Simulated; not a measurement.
All numbers below come from DFT PBE, scalar-relativistic, plane waves, PAW, and for the lanthanide a 4f-in-core norm-conserving potential. All cells share a 770 eV cutoff and Γ-centred k meshes spaced at most about 0.3 Å⁻¹ (about 0.25 or finer for metals, 2π included). No spin polarisation in the final relaxations.

All energies are static (0 K, no zero-point motion).

Two forms of Er3O were relaxed alike.

A.

```yaml
crystal:
  lattice:
    - [3.60958, 0.00000, 0.00000]
    - [-1.80479, 3.12599, 0.00000]
    - [0.00000, 0.00000, 10.01304]
  atoms:
    - { symbol: Er, position: [0.00000, 0.00000, 0.00000] }
    - { symbol: Er, position: [0.66667, 0.33333, 0.33777] }
    - { symbol: Er, position: [0.66667, 0.33333, 0.66223] }
    - { symbol: O, position: [0.33333, 0.66667, 0.00000] }
```

B.

```yaml
crystal:
  lattice:
    - [3.16459, 0.00000, 0.00000]
    - [0.00000, 3.16459, 0.00000]
    - [0.00000, 0.00000, 8.51647]
  atoms:
    - { symbol: Er, position: [0.00000, 0.00000, 0.00000] }
    - { symbol: Er, position: [0.50000, 0.50000, 0.67960] }
    - { symbol: Er, position: [0.50000, 0.50000, 0.32040] }
    - { symbol: O, position: [0.00000, 0.00000, 0.50000] }
```

Task: Which form is favoured at zero pressure, and by what margin per atom?

Result: A is lower, by 211 meV/atom. A has space group P-6m2 (No. 187), 28.2 Å³/atom and no gap on its mesh; B has space group P4/mmm (No. 123), 21.3 Å³/atom and no gap. Counting Er atoms around O (those within 1.25 times the shortest such distance or 1.15 times the sum of covalent radii, 1.27 where that leaves under three), A has O 3 and B has O 8. The lower one is the more open, so pressure narrows the difference. In A, around Er on a site of symmetry -6m2 lie 3 O at 2.08 Å, 6 Er at 3.61 Å and 6 Er at 3.97 Å; Er on a site of symmetry 3m is surrounded by 1 Er at 3.25 Å, 6 Er at 3.61 Å, 3 O at 3.97 Å and 3 Er at 3.97 Å; O has 3 Er at 2.08 Å, 6 O at 3.61 Å, 6 Er at 3.97 Å and 3 Er at 4.17 Å. In B, Er on a site of symmetry 4/mmm has 4 Er at 3.16 Å and 8 Er at 3.53 Å; Er on a site of symmetry 4mm is surrounded by 4 O at 2.71 Å, 5 Er at 3.06–3.16 Å and 4 Er at 3.53 Å; O has 8 Er at 2.71 Å and 4 O at 3.16 Å. Both come from invented guesses. A third cell relaxed alike, in P6_3/mcm, lies 0.36 eV/atom below the lower of the two.

In P-6m2, P4/mmm an odd number of valence electrons (the lanthanide is held trivalent, its 4f shell in the core) allows no gap without spin; another valence of the lanthanide, a larger cell or a magnetic state could open one. A magnetic state wasn't ruled out in cells without spin, among them P-6m2, P4/mmm. Cells relaxed within their symmetry can be saddle points.

The lanthanide is trivalent by construction, without f bands, f moments or other valences.

Time and hardware: 3 of the runs behind this (PBE cell relaxation; inputs of 4 to 8 atoms) needed 2.3 to 4.7 min of wall time each, on one thread of Arm Neoverse V1. Launch command: `dft run input.yaml --threads 1 --pin off --max-ram 2560MiB --backend cpu --events-out ev --progress --plain --runs-dir out`. The hosts were shared with other jobs. The program was a development build.
